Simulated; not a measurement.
The calculation used an electronic-structure code, DFT PBE, scalar-relativistic, plane waves, PAW. Several structures of BiSbS₃ were relaxed, and the powder pattern of one of them was computed from 10° to 70° in 2θ (λ = 1.5406 Å; lines under 1 % are left out).

Cu Kα1 powder pattern (kinematic, no thermal factors).
2θ (°) (relative intensity): 15.45 (7), 16.49 (2), 19.92 (59), 20.20 (4), 21.11 (54), 24.80 (20), 26.25 (16), 26.66 (55), 27.05 (2), 27.76 (43), 28.37 (16), 28.80 (13), 30.74 (100), 31.18 (52), 31.36 (2), 31.54 (10), 32.32 (2), 33.34 (1), 34.00 (22), 34.02 (7), 34.83 (2), 35.74 (2), 36.40 (3), 39.34 (2), 39.80 (3), 39.99 (1), 40.84 (11), 41.08 (13), 42.10 (21), 42.98 (2), 43.23 (2), 43.45 (33), 43.69 (27), 45.18 (25), 45.24 (30), 45.35 (7), 46.82 (19), 47.02 (3), 47.36 (4), 47.55 (1), 47.55 (3), 47.66 (1), 48.21 (10), 48.82 (4), 49.48 (2), 50.09 (2), 50.46 (5), 50.87 (6), 50.97 (3), 51.10 (2), 51.36 (10), 51.41 (3), 51.89 (10), 51.97 (3), 53.34 (2), 53.42 (7), 53.52 (3), 53.70 (6), 54.01 (5), 54.12 (5), 54.47 (5), 56.10 (2), 56.48 (2), 56.58 (6), 57.26 (6), 57.33 (18), 57.55 (4), 58.80 (1), 59.12 (9), 59.22 (6), 60.72 (1), 61.09 (7), 62.16 (2), 62.30 (1), 62.49 (1), 62.52 (2), 63.11 (7), 63.45 (2), 64.02 (7), 65.01 (1), 65.04 (4), 65.41 (4), 65.43 (1), 65.61 (1), 66.56 (7), 67.23 (5), 67.51 (1), 67.53 (1), 68.41 (4), 68.45 (2), 68.95 (2), 69.47 (7), 69.91 (1), 69.96 (3)

Question: Which structure gives it?
A. Space group P2_1/m (No. 11), monoclinic, a = 5.741 Å, b = 3.877 Å, c = 13.196 Å, β = 93.3°. Sb has 3 S at 2.51–2.57 Å; Bi has 6 S at 2.71–3.05 Å; S on its first site has 1 Sb at 2.57 Å and 2 Bi at 2.77 Å; 2 more sites not described.
B. Space group C2/m (No. 12), monoclinic, a = 14.932 Å, b = 3.943 Å, c = 10.789 Å, β = 96.7°. Sb has 1 S at 2.47 Å, 2 S at 2.66 Å and 2 S at 2.97 Å; around Bi lie 3 S at 2.66–2.78 Å, 1 S at 2.97 Å and 2 S at 3.14 Å; S on its first site is surrounded by 2 Bi at 2.66 Å and 1 Bi at 2.97 Å; 2 more sites not described.
C. Space group R3m (No. 160), trigonal, a = 3.993 Å, c = 31.083 Å. Around Sb lie 3 S at 2.69 Å and 3 S at 2.93 Å; around Bi lie 3 S at 2.74 Å and 3 S at 2.99 Å; around S on its first site lie 3 Sb at 2.69 Å; 2 more sites not described.

Answer: A. Its strongest line, at 2θ = 30.74°, has d = λ/(2 sin θ) = 2.906 Å and is the (0 1 3) reflection of the conventional P2_1/m cell with a = 5.741 Å, b = 3.877 Å, c = 13.196 Å, β = 93.3°. The others have their strongest lines at 11.9° (B); 29.5° (C).

The cells needn't be stable.
